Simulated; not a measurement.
# A trial form of Gd2O3

Computed with an electronic-structure code, DFT PBE, scalar-relativistic, plane waves, PAW. Cutoff 420 eV, Gaussian smearing, Γ-centred meshes. Cell and atoms relax first on a coarse mesh, the cell is then made exact in the group found at 0.06 to 0.08 Å, and last on a converged mesh; the steps can't lower the symmetry of their start. Collinear spin, starting moments Gd 7.0 (×2) μB.

A trial structure of Gd2O3 was built thus: species swapped into a database cell of Ni3S2 (R32, No. 155), with O on the Ni sites and Gd on the S sites. Lengths were set from tabulated atomic sizes, so they are only a guess.

```cif
data_structure
_symmetry_space_group_name_H-M 'R32:H'
_symmetry_Int_Tables_number 155
_cell_length_a 5.8490
_cell_length_b 5.8490
_cell_length_c 7.2653
_cell_angle_alpha 90.000
_cell_angle_beta 90.000
_cell_angle_gamma 120.000
_cell_volume 215.25
loop_
_atom_site_label
_atom_site_type_symbol
_atom_site_symmetry_multiplicity
_atom_site_Wyckoff_symbol
_atom_site_fract_x
_atom_site_fract_y
_atom_site_fract_z
_atom_site_occupancy
Gd1 Gd 6 c 0.33333 0.66667 0.91877 1
O1 O 9 e 0.33333 0.41157 0.16667 1
```

Energies over the elements count from the elements' standard structures at the same level (O₂ as a molecule), with no fitted energy shifts.

Question: Where does the relaxation end?

Answer: The symmetry stays R32 (No. 155). The volume per atom grows by 9.4 %, from 14.4 to 15.7 Å³. The shortest distance goes from 2.30 Å (Gd–O) to 2.28 Å (Gd–O). The ratio c/a of the conventional cell changes by a factor of 1.17. Conventional cell: a = 5.717 Å, c = 8.317 Å. Around Gd lie 6 O at 2.28–2.41 Å; around O lie 4 Gd at 2.28–2.41 Å and 4 O at 2.80–2.90 Å.

```cif
data_structure
_symmetry_space_group_name_H-M 'P 1'
_symmetry_Int_Tables_number 1
_cell_length_a 4.3105
_cell_length_b 4.3105
_cell_length_c 4.3105
_cell_angle_alpha 83.076
_cell_angle_beta 83.076
_cell_angle_gamma 83.076
_cell_volume 78.47
loop_
_atom_site_label
_atom_site_type_symbol
_atom_site_fract_x
_atom_site_fract_y
_atom_site_fract_z
_atom_site_occupancy
Gd1 Gd 0.29203 0.29203 0.29203 1
Gd2 Gd 0.70797 0.70797 0.70797 1
O1 O 0.50000 0.20713 0.79287 1
O2 O 0.79287 0.50000 0.20713 1
O3 O 0.20713 0.79287 0.50000 1
```

Question: How does it come out in energy, and is it a metal?

Answer:

- Formation energy: −3.279 eV/atom
- Gap on the 6×6×6 mesh of the 5-atom cell: 2.54 eV
- Net moment per atom: 2.80 μB
- Moment by site: Gd 6.8 (×2) μB

The last run used collinear spin and Gaussian smearing of 0.02 eV. Kohn–Sham gaps at this level usually fall short of measured ones. The 4f shell of Gd is treated without a Hubbard U, which places its levels poorly. Another magnetic order may lie lower. A structure relaxed within its symmetry needn't be a true minimum. Another cell of the same search, in P-3m1, lies 132 meV/atom lower, so this cell isn't the stable form at this level. Site moments count only spheres around the atoms; the net moment includes the space between them.

Timing: 3 of the runs behind this (PBE cell relaxation; inputs of 5 to 10 atoms) took 77 s to 4.3 min of wall time each, on one thread of Intel Xeon at 2.5 GHz (Skylake/Cascade Lake). Launch command: `dft run input.yaml --threads 1 --pin off --max-ram 2560MiB --backend cpu --events-out ev --progress --plain --runs-dir out`. The hosts were shared, and the program was a development build.
